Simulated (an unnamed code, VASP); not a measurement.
One calculation of HfC2, two programs

```
CELL_PARAMETERS angstrom
0.00000 3.57787 0.00000
3.57787 0.00000 0.00000
1.78894 1.78894 -2.98853
ATOMIC_POSITIONS crystal
Hf 0.00000 0.00000 0.00000
C 0.40300 0.40300 0.19400
C 0.59700 0.59700 0.80600
```

The cell was built by a generator and needn't be a form met in nature.

Alike in both runs: task single point; functional PBE; k mesh 11 × 11 × 11; no spin polarisation.

|  | VASP | unnamed code |
| --- | --- | --- |
| version | VASP 6.6.1 | unnamed code |
| potentials or method | VASP PAW PBE potentials, release 64 (Hf_pv, C) | PAW plane waves |
| plane-wave cutoff (eV) | 520 | 420 |
| occupations | fermi-dirac, width 0.1 eV | fermi-dirac |
| valence electrons in the cell | 18 | 34 |

```tsv
	VASP	unnamed code	unnamed code less VASP
pressure (GPa)	3.2	3.7	+0.56
largest component of the traceless stress (GPa)	42.72	41.99	-0.731
rms of the force components (eV/Å)	7.234	7.110	-0.1237
```

Atom by atom the forces differ by 0.124 eV/Å (rms over components). The two sets of potentials don't hold the same shells in valence.

Caveats: the standard files for N, O and F lose accuracy on very short bonds; forces of over 1 eV/Å show positions far from the minimum, so gaps and moduli don't describe the material at rest. Spin-orbit coupling is left out, which matters for the levels of Hf.
